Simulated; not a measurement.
The guess for HfPd2N4 was proposed by analogy with related compounds (Imma, No. 74). Its size is a guess.

```cif
data_structure
_symmetry_space_group_name_H-M 'Imma'
_symmetry_Int_Tables_number 74
_cell_length_a 6.2400
_cell_length_b 6.2400
_cell_length_c 8.8300
_cell_angle_alpha 90.000
_cell_angle_beta 90.000
_cell_angle_gamma 90.000
_cell_volume 343.82
loop_
_atom_site_label
_atom_site_type_symbol
_atom_site_symmetry_multiplicity
_atom_site_Wyckoff_symbol
_atom_site_fract_x
_atom_site_fract_y
_atom_site_fract_z
_atom_site_occupancy
Hf1 Hf 4 c 0.25000 0.75000 0.75000 1
Pd1 Pd 4 e 0.00000 0.75000 0.12500 1
Pd2 Pd 4 b 0.50000 0.00000 0.00000 1
N1 N 8 i 0.27000 0.75000 0.99000 1
N2 N 8 h 0.50000 0.98000 0.76000 1
```

The calculation used DFT PBE, scalar-relativistic, plane waves, PAW. Cutoff 420 eV, Gaussian smearing, Γ-centred meshes. Cell and atoms relax first on a coarse mesh, the cell is then made exact in the group found at 0.06 to 0.08 Å, and last on a converged mesh; the steps can't lower the symmetry of their start. No spin polarisation.

A guess keeps its type if space group and coordination stay and the shape of the cell changes little (axis ratios within about 15 %, angles within 6°); the volume may change.

Q: Does it keep its structure type, or change into something else?

A: It keeps its type. The symmetry stays Imma (No. 74). The volume per atom shrinks by 0.9 %, from 12.3 to 12.2 Å³. The shortest distance goes from 2.06 Å (Pd–N) to 2.00 Å (Pd–N). Counting neighbours within 15 % of an atom's shortest distance, the start has Hf 6, N 4, Pd 4/6 and the end Hf 6, N 4, Pd 4/6.

The last run used an 8×8×8 mesh for its 14-atom cell and Gaussian smearing of 0.10 eV. Spin–orbit coupling, which can matter for Hf, is left out. Symmetry constrained the relaxation, so the result can be a saddle point. Another cell of the same search, in I-42d, lies 156 meV/atom lower, so this cell isn't the stable form at this level.

In counts of neighbours, a slash parts the counts of unlike sites.

Wall time of the runs with 14 atoms in the input, where recorded: PBE single point (2 runs), 44 to 46 s each; PBE cell relaxation (3 runs), 41 s to 6.3 min each. They ran on one thread of Intel Xeon 6975P-C (Granite Rapids). Launch command: `dft run input.yaml --threads 1 --pin off --max-ram 2560MiB --backend cpu --events-out ev --progress --plain --runs-dir out`. Each time covers all that its run computed. The hosts were shared with other jobs. The program was a development build.
